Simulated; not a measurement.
Computed with DFT PBE, scalar-relativistic, plane waves, PAW. All cells share a 420 eV cutoff and Γ-centred k meshes spaced at most about 0.3 Å⁻¹ (about 0.25 or finer for metals, 2π included). No spin polarisation.

The zero of energy is the elements' standard structures at the same level; no fitted shifts are applied.

These are static total energies at zero pressure. Only the structures computed here compete, so a lower one can exist. Spin–orbit coupling, which can matter for W, is left out. The reference form of S is held partly by dispersion forces, which this level lacks.

A search for WS gave 7 distinct relaxed structures. Coordination counts S atoms around W (those within 1.25 times the shortest such distance or 1.15 times the sum of covalent radii; a plus sign parts nearer from farther groups). Cells relaxed within their symmetry can be saddle points.

Task: What is the best candidate for WS?

Result: The one with space group R3m (No. 160), reached from: a relaxed cell, shaken at random and relaxed again. It has a = 3.029 Å, c = 12.191 Å, 16.1 Å³/atom, no gap on the mesh. Around W lie 4 S at 2.36–2.47 Å and 6 W at 3.03 Å; S is surrounded by 4 W at 2.36–2.47 Å and 6 S at 3.03 Å. Its energy over the elements is −0.21 eV/atom. It lies below the elements, which doesn't yet make it stable against other compounds or structures. An observed structure of this formula, if there is one, may be missing.

```
W S
1.0
     1.51447    0.87438    4.06382
    -1.51447    0.87438    4.06382
     0.00000   -1.74876    4.06382
W S
1 1
Direct
  0.02397 0.02397 0.02397
  0.22682 0.22682 0.22682
```

Task: How much higher is the F-43m structure with 19.0 Å³/atom and coordination W 4 (reached from: zinc blende type (F-43m))?

Result: 0.68 eV/atom. It has the zinc blende type. It has no gap on its mesh.

Task: How much higher is the Cmcm structure with 20.2 Å³/atom and coordination W 1+4 (reached from: CrB type (Cmcm))?

Result: 0.39 eV/atom. It has no gap on its mesh.
